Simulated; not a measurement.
## RbCd₂: rattling a relaxed structure

Level of theory: DFT PBE, scalar-relativistic, plane waves, PAW. Settings: cutoff 420 eV, Γ-centred mesh 8×8×8 on the computed 6-atom cell, Gaussian smearing of 0.10 eV; no spin polarisation.

The cell below (6 atoms, Fd-3m (No. 227)) is relaxed within its symmetry. It is a trial structure, and others of RbCd₂ can lie lower.

```xyz
6
Lattice="0.0000 4.6812 4.6812 4.6812 0.0000 4.6812 4.6812 4.6812 0.0000" Properties=species:S:1:pos:R:3 pbc="T T T"
Rb    0.0000    0.0000    0.0000
Rb    2.3406    2.3406    2.3406
Cd    5.8515    5.8515    5.8515
Cd    5.8515    3.5109    3.5109
Cd    3.5109    3.5109    5.8515
Cd    3.5109    5.8515    3.5109
```

For the test it was strained at random by about 1.5 %, the atoms were moved at random (σ = 0.05 Å), and all was relaxed without symmetry on a coarse k mesh with 0.1 eV smearing.

For metals, differences of a few meV/atom aren't resolved.

Question: Is the structure stable against such a distortion?

Answer: It returns to Fd-3m (No. 227), within 1 meV/atom of the start's energy. No instability shows in this cell, though one random start can't exclude a very soft mode.

Cost: 3 runs of about 3.2 core-minutes in all, on Arm Neoverse V1 (shared hosts).